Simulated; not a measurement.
YbSi$_{2}$Ni$_{2}$: settings compared

Launch command:

```bash
dft run input.yaml --threads 1 --pin off --max-ram 2560MiB --backend cpu --events-out ev --progress --plain --runs-dir out
```

The input file (plane waves):

```yaml
crystal:
  lattice:
    - [0.0, 3.981194, 0.0]
    - [3.981194, 0.0, 0.0]
    - [1.990597, 1.990597, -4.785188]
  atoms:
    - { symbol: Ni, position: [0.75, 0.25, 0.5] }
    - { symbol: Ni, position: [0.25, 0.75, 0.5] }
    - { symbol: Si, position: [0.375, 0.375, 0.25] }
    - { symbol: Si, position: [0.625, 0.625, 0.75] }
    - { symbol: Yb, position: [0.0, 0.0, 0.0] }
  symmetry: { tolerance: 0.0003 }
kpoints:
  mp_grid: { grid: [5, 5, 5], shift: [0, 0, 0] }
magnetization:
  spin_polarized: false
scf:
  occupations: { method: fermi_dirac, width: 0.0253 }
hamiltonian:
  pseudopotentials: { kind: paw }
  xc: r2scan
basis:
  ecutwfc: 500
output:
  forces: true
  stress: true
  eigenvalues: true
```

Origin of the cell: a known structure type with other elements, at an estimated volume, so it need not be a known compound.

Output of this run (shortened):

```
Pseudopotentials: kind: paw
Pseudopotential: Ni, paw, valence charge 18, recommended cutoff 500 eV (meta_gga), Ni.paw
Pseudopotential: Si, paw, valence charge 4, recommended cutoff 500 eV (meta_gga), Si.paw
Pseudopotential: Yb, paw, valence charge 24, recommended cutoff 500 eV (meta_gga), Yb.paw
Functional definition: r2SCAN
  exchange = r2scan_x(k0 = k0, k1 = k1, a1 = a1)
  correlation = r2scan_c
Crystal: 5 atoms, lattice volume = 75.845 Å³
Basis set: ecut = 500 eV, 1905 PW (Γ), exchange–correlation on 120×120×180 points (64 copies of the dense FFT grid, shifted against one another)
Bands: 41, of which v1, the nominal top of the filled ones, is band 34 counted from 1 (33 counted from 0)
Symmetry: 16 space group operations
[… 11 lines left out …]
Initial density: superposition of atomic densities (neutral atoms: chi_scale 0, normalization atom), corrected by the library's trained network
Functional: x = r2scan, c = r2scan; τ floored in thin density (d = 2e-4 eV/Å³)
SCF iter   1: F=—  HF=-26778.352080 eV  Δρ=4.20e-2  dr2=1.17e0  dr2_τ=1.07e-1  defer=2
SCF iter   2: F=—  HF=-26782.788279 eV  Δρ=4.00e-1  dr2=1.22e2  dr2_τ=7.90e-2  defer=27  recentre
SCF iter   3: F=—  HF=-26778.441354 eV  Δρ=3.54e-2  dr2=8.69e-1  dr2_τ=1.50e-2  defer=18
SCF iter   4: F=—  HF=-26778.372825 eV  Δρ=2.23e-2  dr2=3.53e-1  dr2_τ=9.24e-4  defer=19
SCF iter   5: F=—  HF=-26778.338429 eV  Δρ=4.66e-3  dr2=1.69e-2  dr2_τ=1.63e-4  defer=26
[… 6 lines left out …]
SCF iter  12: F=—  HF=-26778.338519 eV  Δρ=5.46e-4  dr2=2.42e-4  dr2_τ=9.80e-7  defer=27
SCF iter  13: F=—  HF=-26778.338503 eV  Δρ=1.40e-4  dr2=1.55e-5  dr2_τ=1.03e-7  defer=27
SCF iter  14: F=—  HF=-26778.338515 eV  Δρ=7.34e-5  dr2=3.93e-6  dr2_τ=5.73e-9  defer=27
SCF iter  15: F=—  HF=-26778.338515 eV  Δρ=3.04e-5  dr2=6.61e-7  dr2_τ=3.23e-9  defer=27
SCF iter  16: F=-26778.338515 eV  HF=-26778.338515 eV  Δρ=2.18e-6  dr2=4.34e-9  dr2_τ=4.58e-10
SCF 1 converged in 16 iterations: F = -26778.338515 eV  dr2 = 4.34e-9
SCF converged after 16 iterations
Free energy (F): -26778.338515 eV
Harris-Foulkes:  -26778.338515 eV  (|F-HF|=3.09e-9)
Internal energy: -26778.325701 eV  (E = F + TS)
E sigma→0 (E₀):  -26778.332108 eV
Entropy (-TS):   -0.012814 eV (-2.563 meV/atom)
Fermi energy:    13.964385 eV
--- Per-component energies (eV) ---
  E_band       = -628.876468
  E_kinetic    = 1013.792766
  E_local      = -14700.529856  (includes V_loc(G=0)·N_el)
  E_nonlocal   = 1861.312280
  E_hartree    = 6365.591056
  E_xc         = -427.260232
  E_vxc        = -571.778354  (∫ρ·V_xc dr)
  E_paw        = -11685.658614  (= ΣΔE_a)
  E_vpaw       = -999.117120  (= ΣTr[D̂ρ^β])
  E_aug_tail   = 0.000494  (compensation charges beyond the density's cutoff)
  E_vtau       = 36.260574  (kinetic-family band-sum trace: ∫τ·v_τ [+ j·A + Jᵃ·Aᵃ] dr)
  E_ewald      = -9205.669799
  E_core_change = 0.096203  (= ΣΔE_core)
  E_smearing   = -0.012814  (= −TS)
  Σ components = -26778.338515   (vs F -26778.338515, Δ=0.00e0)
--- Forces (eV/Å), atoms counted from 1 ---
  atom   1  Ni     0.000000     0.000000     0.000000
  atom   2  Ni     0.000000     0.000000     0.000000
  atom   3  Si     0.000000     0.000000    -0.658086
  atom   4  Si     0.000000     0.000000     0.658086
  atom   5  Yb    -0.000000     0.000000     0.000000
  max |Σ_I F_I| component: 1.11e-16 eV/Å
--- Stress (GPa, compression-positive) ---
       -5.691329       0.000000       0.000000
        0.000000      -5.691329       0.000000
        0.000000       0.000000      -2.704262
  P = ⅓ Tr σ = -4.6956 GPa (-46.956 kbar)
```

The same input was run again with these changes:

1. `scf.occupations.method` fermi_dirac → gaussian; `scf.occupations.width` 0.0253 → 0.001; `scf.eigensolver.kind` default → davidson; `basis.precision` default → f64
2. `scf.algorithm` default → density_mixing; `basis.ecutrho_ratio` default → 12; `scf.occupations.width` 0.0253 → 0.1
3. `hamiltonian.hubbard` default → { sites: [{ species: Ni, l: d, u_eff: 8.0 }], double_counting: fll }

```csv
run,end,SCF iterations,P (GPa),max force component (eV/Å),moment (μB),ΔE(σ→0) (meV/atom)
base,converged,16,-4.70,0.658,–,0
1,converged,18,-4.69,0.703,–,0.10
2,converged,17,-4.58,0.576,–,0.34
3,converged,18,-4.39,0.611,–,–
```

Energies are compared only where functional, datasets, charge and starting cell are the same.

Caveats of the base run: f shells without a U or exact exchange are poorly placed; no spin polarisation, so a magnetic state may lie lower; no spin-orbit coupling, though heavy elements are present; the k mesh is coarse if the cell is a metal.

The base run took 13 s on 1 thread of Arm Neoverse V2 (shared host), peak memory 0.56 GiB, from the program's own first density.
